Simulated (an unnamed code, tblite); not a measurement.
CaI$_{2}$: GFN2-xTB, run from Python

These are simulated results from tblite 0.8.0, not measurements. The cell was built from a prototype and was relaxed with r2SCAN in plane waves (unnamed code). It may be hypothetical. It is a single sheet, repeated along a and b, with vacuum along c. All runs are without spin polarisation.

In-plane lattice: a = 4.518 Å, b = 4.518 Å, γ = 120.0°; thickness between the outer nuclei 3.52 Å. Around Ca lie 6 I at 3.15 Å; around I lie 3 Ca at 3.15 Å.

tblite solves periodic systems at the zone centre alone, so the script builds a cluster of 3×3×1 conventional cells (27 atoms), which folds in a coarse mesh of k points.

Input script:

```python
import json
from ase import Atoms
from ase.build import make_supercell
from ase.units import Bohr, GPa, Hartree
from tblite.interface import Calculator

atoms = Atoms(['Ca', 'I', 'I'],
              cell=[[4.5178124, 0.0, 0.0], [-2.2589062, 3.91254031, 0.0], [0.0, 0.0, 31.21016174]],
              scaled_positions=[[0.0, 0.0, 0.288367618], [0.333333333, 0.666666667, 0.344821764], [0.666666667, 0.333333333, 0.231913472]],
              pbc=True)
cluster = make_supercell(atoms, [[3, 0, 0], [0, 3, 0], [0, 0, 1]])
calc = Calculator('GFN2-xTB', cluster.numbers, cluster.positions / Bohr, lattice=cluster.cell[:] / Bohr, periodic=cluster.pbc)
calc.set('temperature', 0.02 / Hartree)
calc.set('max-iter', 150)
res = calc.singlepoint()
levels = res.get('orbital-energies') * Hartree
nv = round(res.get('orbital-occupations').sum() / 2)
cells = len(cluster) // len(atoms)
out = {'energy_per_cell': res.get('energy') * Hartree / cells, 'homo': levels[nv - 1], 'lumo': levels[nv],
       'stress': (-res.get('virial') * Hartree / cluster.get_volume() / GPa).tolist(), 'charges': res.get('charges')[:len(atoms)].tolist(), 'electrons': 2 * nv / cells}
json.dump(out, open('results.json', 'w'))
for key, value in out.items():
    print(key, value)
```

Command: `python run.py`.

Output:

```
------------------------------------------------------------
  cycle        total energy    energy error   density error
------------------------------------------------------------
      1     -70.45873024744  -7.0512752E+01   6.2773817E-01
      2     -74.22036529785  -3.7616351E+00   1.1504906E+00
      3     -73.74353529744   4.7683000E-01   1.4752624E+00
      4     -73.66446211392   7.9073184E-02   7.8510782E-01
      5     -72.50661507635   1.1578470E+00   1.0625103E+00
      6     -74.81629552200  -2.3096804E+00   6.3304514E-02
      7     -74.85990836296  -4.3612841E-02   2.9474127E-02
      8     -74.86126399880  -1.3556358E-03   1.9112551E-02
      9     -74.86353102112  -2.2670223E-03   6.0534939E-03
     10     -74.86363290990  -1.0188878E-04   2.5874407E-03
     11     -74.86363532365  -2.4137550E-06   1.4803413E-03
     12     -74.86363634908  -1.0254321E-06   1.0347524E-03
     13     -74.86363770456  -1.3554753E-06   7.3060523E-04
     14     -74.86363802149  -3.1692883E-07   6.3984763E-04
     15     -74.86363885700  -8.3550623E-07   2.9422420E-04
     16     -74.86363910193  -2.4493768E-07   7.7118887E-05
     17     -74.86363911972  -1.7787769E-08   1.0431773E-05
------------------------------------------------------------

energy_per_cell -226.3492648084042
homo -12.780223696409182
lumo -6.569672981080778
stress [[0.4190158745842163, -8.519583549885403e-06, 1.0122631504719669e-07], [-8.519583549887171e-06, 0.4190060344855039, -5.893494401336324e-08], [1.0122631501609961e-07, -5.8934944035109906e-08, -0.3262385337322938]]
charges [0.6201648789515561, -0.31008371134068613, -0.31008371134078955]
electrons 16.0
```

The cycle table is in hartree for the whole cluster, and the lines after it are in eV (the energy for one cell). The printed stress is in GPa and positive in compression, and the pressure is its mean diagonal, here averaged over the vacuum too.

GFN2-xTB gives a gap of 6.21 eV. On the same cell, plane-wave PBE (unnamed code, 6×6×1 k points and the special points) gives a gap of 3.90 eV and r2SCAN a gap of 4.41 eV; on shared hosts these took about 9.1 and 27 core-seconds on the 3-atom cell. Spin-orbit coupling, left out in all these runs, can cut or reorder the gap by tenths of an eV, up to about 1 eV with Pb or Bi. xTB was fitted to molecules, so gaps, charges and pressures of solids can be far off, and the gap also depends on the size of the cluster.

xTB was fitted mostly to molecules, and a small cluster samples few k points, so gaps, pressures and kinks along a curve can be far from a solid's.

No spin-orbit coupling is included; it can move band edges with weight on the heavy atoms by tenths of an eV.
